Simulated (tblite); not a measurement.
# AlAs at GFN2-xTB (tblite): moving one setting at a time

Which settings matter? One reference run, then one change at a time; some changes are unwise on purpose.

Computed with tblite 0.8.0 (GFN2-xTB (tblite), atoms fixed, no spin polarisation, unless a step's input says otherwise).

### 1 The structure to begin with

It takes space group P6_3mc (No. 186, hexagonal). Conventional cell: a = 4.007 Å, b = 4.007 Å, c = 6.584 Å, α = 90.00°, β = 90.00°, γ = 120.00°. Al (site symmetry 3m) has 4 As at 2.46 to 2.47 Å in its first shell of neighbours. Around As (site symmetry 3m) lie 4 Al at 2.46 to 2.47 Å.

Structure file:

```
Al As
1.0
     4.00698    0.00000    0.00000
    -2.00349    3.47015    0.00000
     0.00000    0.00000    6.58414
Al As
2 2
Cartesian
  0.0000 2.3134 0.0017
  2.0035 1.1567 3.2937
  0.0000 2.3134 2.4674
  2.0035 1.1567 5.7594
```

The structure type (wurtzite) is imposed and need not be the compound's stable one.

### 2 The reference run

Contents of run.py:

```python
import json
from ase import Atoms
from ase.build import make_supercell
from ase.units import Bohr, GPa, Hartree
from tblite.interface import Calculator

atoms = Atoms(['Al', 'Al', 'As', 'As'],
              cell=[[4.00698002, 0.0, 0.0], [-2.00349001, 3.47014649, 0.0], [0.0, 0.0, 6.58413799]],
              scaled_positions=[[0.333333333, 0.666666667, 0.000255217], [0.666666667, 0.333333333, 0.500255217], [0.333333333, 0.666666667, 0.374744783], [0.666666667, 0.333333333, 0.874744783]],
              pbc=True)
cluster = make_supercell(atoms, [[3, 0, 0], [0, 3, 0], [0, 0, 2]])
calc = Calculator('GFN2-xTB', cluster.numbers, cluster.positions / Bohr, lattice=cluster.cell[:] / Bohr, periodic=cluster.pbc)
calc.set('temperature', 0.02 / Hartree)
calc.set('max-iter', 150)
res = calc.singlepoint()
levels = res.get('orbital-energies') * Hartree
nv = round(res.get('orbital-occupations').sum() / 2)
cells = len(cluster) // len(atoms)
out = {'energy_per_cell': res.get('energy') * Hartree / cells, 'homo': levels[nv - 1], 'lumo': levels[nv],
       'stress': (-res.get('virial') * Hartree / cluster.get_volume() / GPa).tolist(), 'charges': res.get('charges')[:len(atoms)].tolist(), 'electrons': 2 * nv / cells}
json.dump(out, open('results.json', 'w'))
for key, value in out.items():
    print(key, value)
```

Launch:

```
python run.py
```

Output:

```text
------------------------------------------------------------
  cycle        total energy    energy error   density error
------------------------------------------------------------
      1     -118.0777810054  -1.1880343E+02   3.4797333E-01
      2     -122.4003350695  -4.3225541E+00   2.2910135E-01
      3     -123.6203173168  -1.2199822E+00   1.0031754E-01
      4     -123.7819560280  -1.6163871E-01   4.5159817E-02
      5     -123.8753368059  -9.3380778E-02   2.8018374E-02
      6     -123.8750044199   3.3238593E-04   3.1212881E-02
      7     -123.8569683444   1.8036076E-02   2.1957382E-02
      8     -123.8576661477  -6.9780330E-04   1.9374970E-02
      9     -123.8639214741  -6.2553264E-03   1.6880229E-02
     10     -123.8741360968  -1.0214623E-02   8.4002224E-03
     11     -123.8722389925   1.8971043E-03   6.1677569E-03
     12     -123.8731076574  -8.6866486E-04   4.8300870E-03
     13     -123.8746418025  -1.5341451E-03   1.4121399E-03
     14     -123.8746798586  -3.8056135E-05   9.1007979E-04
     15     -123.8746736315   6.2270768E-06   8.1543820E-04
     16     -123.8747143694  -4.0737875E-05   4.7575486E-04
     17     -123.8747335887  -1.9219334E-05   1.4665778E-04
     18     -123.8747352936  -1.7048979E-06   5.3993183E-05
     19     -123.8747354534  -1.5974177E-07   3.2343277E-05
     20     -123.8747355370  -8.3659302E-08   8.0649377E-06
------------------------------------------------------------

 total:                                   7.386 sec
energy_per_cell -187.2668470757966
homo -10.156248874395455
lumo -8.30013228980598
stress [[4.299683326187093, -9.296083556704632e-05, 4.927789725254966e-07], [-9.29608355672635e-05, 4.299575977711973, -2.845060357145105e-07], [4.927789725307731e-07, -2.8450603561337405e-07, 2.13423950305026]]
charges [0.22874951343534933, 0.22875517157997372, -0.22875703972540007, -0.22875998137717837]
electrons 16.0
```

Wall time 7.9 s (1 thread of Arm Neoverse V2, shared host); peak memory 0.15 GiB.

Gap 1.86 eV; pressure 3.6 GPa. The 72 atoms of the cluster fold only a few k-points onto the zone centre, so gap and energy may not be converged in the cluster's size.

### 3 Change: accuracy = 10.0

run.py, as its differences from that of step 2:

```diff
@@ -14,2 +14,3 @@
 calc.set('max-iter', 150)
+calc.set('accuracy', 10.0)
 res = calc.singlepoint()
```

Launch:

```
python run.py
```

Output:

```text
------------------------------------------------------------
  cycle        total energy    energy error   density error
------------------------------------------------------------
      1     -118.0777814325  -1.1880343E+02   3.4797338E-01
      2     -122.4003356926  -4.3225543E+00   2.2910133E-01
      3     -123.6203172372  -1.2199815E+00   1.0031756E-01
      4     -123.7819561345  -1.6163890E-01   4.5159787E-02
      5     -123.8753369243  -9.3380790E-02   2.8018337E-02
      6     -123.8750042246   3.3269969E-04   3.1213058E-02
      7     -123.8569674567   1.8036768E-02   2.1957602E-02
      8     -123.8576653177  -6.9786097E-04   1.9375152E-02
      9     -123.8639209749  -6.2556572E-03   1.6880320E-02
     10     -123.8741358582  -1.0214883E-02   8.4002528E-03
     11     -123.8722387472   1.8971111E-03   6.1677871E-03
     12     -123.8731074129  -8.6866570E-04   4.8301203E-03
     13     -123.8746415813  -1.5341684E-03   1.4121306E-03
     14     -123.8746796302  -3.8048875E-05   9.1011524E-04
     15     -123.8746734054   6.2247425E-06   8.1545874E-04
     16     -123.8747141455  -4.0740045E-05   4.7576467E-04
     17     -123.8747333655  -1.9220077E-05   1.4666181E-04
     18     -123.8747350705  -1.7050032E-06   5.3993511E-05
------------------------------------------------------------

 total:                                   6.401 sec
energy_per_cell -187.26684637059336
homo -10.156305625284103
lumo -8.30010563546972
stress [[4.298674135622022, -9.294732213444655e-05, 4.927119687898435e-07], [-9.294732213429609e-05, 4.298566802745674, -2.8446736525050383e-07], [4.927119688712754e-07, -2.844673651726677e-07, 2.1332608873326815]]
charges [0.22891751405416483, 0.22890371231297701, -0.2289203311202947, -0.22891874871009169]
electrons 16.0
```

Wall time 7 s (1 thread of Arm Neoverse V2, shared host); peak memory 0.15 GiB.

Against the reference run the gap moves by 0.00 eV and the energy by 0.0 meV/atom.

### 4 Change: mixer-damping = 0.7

run.py, as its differences from that of step 3:

```diff
@@ -14,3 +14,3 @@
 calc.set('max-iter', 150)
-calc.set('accuracy', 10.0)
+calc.set('mixer-damping', 0.7)
 res = calc.singlepoint()
```

Launch:

```
python run.py
```

Output:

```text
------------------------------------------------------------
  cycle        total energy    energy error   density error
------------------------------------------------------------
      1     -118.0777810054  -1.1880343E+02   3.4797333E-01
      2     -106.3187681608   1.1759013E+01   4.4769546E-01
      3     -122.9466207351  -1.6627853E+01   1.0889136E-01
      4     -123.8769849313  -9.3036420E-01   2.5007370E-02
      5     -123.8895545157  -1.2569584E-02   3.5499597E-02
      6     -123.8926803439  -3.1258281E-03   3.6066067E-02
      7     -123.8676664170   2.5013927E-02   2.7366586E-02
      8     -123.8679678725  -3.0145550E-04   2.3642871E-02
      9     -123.8739945384  -6.0266659E-03   1.2516635E-02
     10     -123.8739756827   1.8855684E-05   5.4681798E-03
     11     -123.8737471314   2.2855133E-04   7.4644028E-03
     12     -123.8746296867  -8.8255531E-04   1.8969069E-03
     13     -123.8746937227  -6.4035973E-05   1.1911932E-03
     14     -123.8747265401  -3.2817397E-05   5.2996051E-04
     15     -123.8747345048  -7.9647427E-06   1.8552056E-04
     16     -123.8747353442  -8.3939358E-07   8.4785241E-05
     17     -123.8747355032  -1.5900051E-07   4.5501278E-05
     18     -123.8747355330  -2.9742921E-08   2.1450174E-05
     19     -123.8747355393  -6.3722894E-09   1.2893067E-05
------------------------------------------------------------

 total:                                   7.282 sec
energy_per_cell -187.26684707931025
homo -10.156240679034719
lumo -8.300146306901686
stress [[4.299782172199315, -9.29092533765209e-05, 4.910024772885687e-07], [-9.290925337665264e-05, 4.299674883301598, -2.834799565606836e-07], [4.910024774085818e-07, -2.8347995645840215e-07, 2.134331129794784]]
charges [0.2287207729703541, 0.22871579492887473, -0.2287449119029305, -0.22872194097587165]
electrons 16.0
```

Wall time 7.8 s (1 thread of Arm Neoverse V2, shared host); peak memory 0.15 GiB.

Against the reference run the gap moves by 0.00 eV and the energy by 0.0 meV/atom.

### 5 Change: accuracy = 0.01

run.py, as its differences from that of step 4:

```diff
@@ -14,3 +14,3 @@
 calc.set('max-iter', 150)
-calc.set('mixer-damping', 0.7)
+calc.set('accuracy', 0.01)
 res = calc.singlepoint()
```

Launch:

```
python run.py
```

Output:

```text
------------------------------------------------------------
  cycle        total energy    energy error   density error
------------------------------------------------------------
      1     -118.0777810054  -1.1880343E+02   3.4797333E-01
      2     -122.4003350695  -4.3225541E+00   2.2910135E-01
      3     -123.6203173168  -1.2199822E+00   1.0031754E-01
      4     -123.7819560280  -1.6163871E-01   4.5159817E-02
      5     -123.8753368059  -9.3380778E-02   2.8018374E-02
      6     -123.8750044199   3.3238593E-04   3.1212881E-02
      7     -123.8569683444   1.8036076E-02   2.1957382E-02
      8     -123.8576661477  -6.9780330E-04   1.9374970E-02
      9     -123.8639214741  -6.2553264E-03   1.6880229E-02
     10     -123.8741360968  -1.0214623E-02   8.4002224E-03
     11     -123.8722389925   1.8971043E-03   6.1677569E-03
     12     -123.8731076574  -8.6866486E-04   4.8300870E-03
     13     -123.8746418025  -1.5341451E-03   1.4121399E-03
     14     -123.8746798586  -3.8056135E-05   9.1007979E-04
     15     -123.8746736315   6.2270768E-06   8.1543820E-04
     16     -123.8747143694  -4.0737875E-05   4.7575486E-04
     17     -123.8747335887  -1.9219334E-05   1.4665778E-04
     18     -123.8747352936  -1.7048979E-06   5.3993183E-05
     19     -123.8747354534  -1.5974177E-07   3.2343277E-05
     20     -123.8747355370  -8.3659302E-08   8.0649377E-06
     21     -123.8747355409  -3.8765364E-09   4.1221723E-06
     22     -123.8747355419  -9.6937924E-10   2.3947038E-06
     23     -123.8747355416   3.1475622E-10   2.6824567E-06
     24     -123.8747355417  -1.1235102E-10   2.0071527E-06
     25     -123.8747355419  -2.7431213E-10   4.5031340E-07
     26     -123.8747355419   3.1263880E-13   4.6607062E-07
     27     -123.8747355419   5.3148597E-12   6.5514941E-07
     28     -123.8747355419   3.2116532E-12   7.0474346E-07
     29     -123.8747355419  -7.0912165E-12   3.9969298E-07
     30     -123.8747355419  -4.1211479E-13   2.4773264E-07
     31     -123.8747355419  -1.3073986E-12   7.6490014E-08
------------------------------------------------------------

 total:                                   8.959 sec
energy_per_cell -187.26684708323097
homo -10.15624003178002
lumo -8.300137069374921
stress [[4.299847263049623, -9.296080784248318e-05, 5.189602615929079e-07], [-9.296080784287418e-05, 4.2997399146046265, -2.996460234286961e-07], [5.189602616635866e-07, -2.9964602344393784e-07, 2.1343971806443327]]
charges [0.2287221516443726, 0.2287285934890929, -0.22873381301783285, -0.2287328540095706]
electrons 16.0
```

Wall time 9.5 s (1 thread of Arm Neoverse V2, shared host); peak memory 0.15 GiB.

Against the reference run the gap moves by 0.00 eV and the energy by 0.0 meV/atom.

### 6 Change: charge = 2.0

run.py, as its differences from that of step 5:

```diff
@@ -11,6 +11,5 @@
 cluster = make_supercell(atoms, [[3, 0, 0], [0, 3, 0], [0, 0, 2]])
-calc = Calculator('GFN2-xTB', cluster.numbers, cluster.positions / Bohr, lattice=cluster.cell[:] / Bohr, periodic=cluster.pbc)
+calc = Calculator('GFN2-xTB', cluster.numbers, cluster.positions / Bohr, lattice=cluster.cell[:] / Bohr, charge=2.0, periodic=cluster.pbc)
 calc.set('temperature', 0.02 / Hartree)
 calc.set('max-iter', 150)
-calc.set('accuracy', 0.01)
 res = calc.singlepoint()
```

Launch:

```
python run.py
```

Output:

```text
------------------------------------------------------------
  cycle        total energy    energy error   density error
------------------------------------------------------------
      1     -117.2230920930  -1.1794874E+02   3.4344873E-01
      2     -121.5391497883  -4.3160577E+00   2.2693166E-01
      3     -122.8343536055  -1.2952038E+00   9.8380647E-02
      4     -122.9894304207  -1.5507682E-01   4.4539493E-02
      5     -123.0748561037  -8.5425683E-02   2.7935834E-02
      6     -123.0806142996  -5.7581959E-03   2.9721345E-02
      7     -123.0493521310   3.1262169E-02   2.9978452E-02
      8     -123.0620225275  -1.2670397E-02   2.2410671E-02
      9     -123.0676987706  -5.6762431E-03   1.6942571E-02
     10     -123.0680380009  -3.3923029E-04   1.6527557E-02
     11     -123.0672067200   8.3128095E-04   1.5987773E-02
     12     -123.0678412938  -6.3457381E-04   1.3846934E-02
     13     -123.0737703932  -5.9290994E-03   9.7111553E-03
     14     -123.0751899015  -1.4195083E-03   4.3149755E-03
     15     -123.0757479270  -5.5802553E-04   2.7246821E-03
     16     -123.0757502073  -2.2803092E-06   2.1189302E-03
     17     -123.0757760353  -2.5827997E-05   1.3913630E-03
     18     -123.0757891938  -1.3158518E-05   1.0909308E-03
     19     -123.0758055715  -1.6377704E-05   6.3655625E-04
     20     -123.0758149501  -9.3785498E-06   2.5486827E-04
     21     -123.0758168533  -1.9032098E-06   1.5494775E-04
     22     -123.0758167613   9.2043166E-08   1.2586826E-04
     23     -123.0758168118  -5.0533927E-08   1.0994755E-04
     24     -123.0758170890  -2.7716791E-07   7.9388298E-05
     25     -123.0758173040  -2.1501020E-07   4.9445736E-05
     26     -123.0758173887  -8.4710109E-08   2.7651024E-05
     27     -123.0758174119  -2.3214355E-08   1.5547978E-05
------------------------------------------------------------

 total:                                   8.452 sec
energy_per_cell -186.0590876588734
homo -11.657886172600488
lumo -11.644260067668917
stress [[4.340106560543345, -0.00011146904104169406, 5.198705865663525e-07], [-0.00011146904104189681, 4.339977842190732, -3.001874650904896e-07], [5.198705866763634e-07, -3.0018746505554827e-07, 1.9972824279091277]]
charges [0.2560151963197269, 0.2560030404257633, -0.2004581820405396, -0.2004803622495629]
electrons 15.88888888888889
```

Wall time 9 s (1 thread of Arm Neoverse V2, shared host); peak memory 0.15 GiB.

A charged periodic cell is another system, so nothing is compared.

### 7 Change: cluster = 1x1x1

run.py, as its differences from that of step 6:

```diff
@@ -10,4 +10,4 @@
               pbc=True)
-cluster = make_supercell(atoms, [[3, 0, 0], [0, 3, 0], [0, 0, 2]])
-calc = Calculator('GFN2-xTB', cluster.numbers, cluster.positions / Bohr, lattice=cluster.cell[:] / Bohr, charge=2.0, periodic=cluster.pbc)
+cluster = make_supercell(atoms, [[1, 0, 0], [0, 1, 0], [0, 0, 1]])
+calc = Calculator('GFN2-xTB', cluster.numbers, cluster.positions / Bohr, lattice=cluster.cell[:] / Bohr, periodic=cluster.pbc)
 calc.set('temperature', 0.02 / Hartree)
```

Launch:

```
python run.py
```

Output:

```text
------------------------------------------------------------
  cycle        total energy    energy error   density error
------------------------------------------------------------
      1     -5.851143514847  -5.8914572E+00   6.3289266E-01
      2     -6.308171972099  -4.5702846E-01   7.3259657E-01
      3     -6.466679142121  -1.5850717E-01   7.1563907E-01
      4     -6.482667836002  -1.5988694E-02   7.0089710E-01
      5     -6.375160236907   1.0750760E-01   5.6789299E-01
      6     -6.409436513359  -3.4276276E-02   6.9233543E-01
      7     -6.542309484838  -1.3287297E-01   5.9641252E-01
      8     -6.521356240702   2.0953244E-02   5.4222165E-01
      9     -6.541640700346  -2.0284460E-02   3.8172373E-01
     10     -6.541951819722  -3.1111938E-04   3.0436504E-01
     11     -6.552218788760  -1.0266969E-02   1.3255612E-01
     12     -6.555773424329  -3.5546356E-03   1.2732505E-02
     13     -6.555929826197  -1.5640187E-04   9.9938411E-03
     14     -6.555929997878  -1.7168092E-07   2.5474937E-03
     15     -6.555933413362  -3.4154838E-06   1.2838395E-03
     16     -6.555933691783  -2.7842107E-07   6.5760431E-04
     17     -6.555933716501  -2.4718039E-08   3.2782386E-04
     18     -6.555933718765  -2.2638593E-09   1.5567957E-04
     19     -6.555933719926  -1.1617383E-09   1.6057603E-05
------------------------------------------------------------

 total:                                   0.353 sec
energy_per_cell -178.39604320308098
homo -10.526447830663855
lumo -7.379166192655824
stress [[25.03719328724313, -0.00015412765618557023, 6.867628180099216e-07], [-0.00015412765618589964, 25.037015312239706, -3.9651869184516325e-07], [6.867628182909013e-07, -3.965186918742107e-07, 7.5115470550984025]]
charges [0.3523332396401486, 0.35234148343785865, -0.3523449137519558, -0.35232980932605124]
electrons 16.0
```

It took 0.91 s on 1 thread of Arm Neoverse V2, shared host; peak memory 0.092 GiB.

Against the reference run the gap moves by +1.29 eV and the energy by +2217.7 meV/atom. One cell at the zone centre alone can't describe the crystal.

### 8 Results

| change | ends | gap (eV) | energy (meV/atom) | pressure (GPa) | time |
| --- | --- | --- | --- | --- | --- |
| none | converged | 1.86 | 0 | 3.6 | 7.9 s |
| accuracy = 10.0 | converged | 0.00 | 0.0 | 0.0 | 7 s |
| mixer-damping = 0.7 | converged | 0.00 | 0.0 | 0.0 | 7.8 s |
| accuracy = 0.01 | converged | 0.00 | 0.0 | 0.0 | 9.5 s |
| charge = 2.0 | converged | – | – | – | 9 s |
| cluster = 1x1x1 | converged | +1.29 | +2217.7 | +15.6 | 0.91 s |

The first row holds values, the others changes from it. Keys are the program's: temperature in eV (tblite) or K (CP2K), cutoffs in Ry, CUTOFP in Å. Among the numerical settings, cluster = 1x1x1 moves the energy most (+2217.7 meV/atom). The runs test settings. The reference's gap and pressure are those of this cheap level and cell, not checked here against a higher level, and such methods can miss a gap or a metal outright.
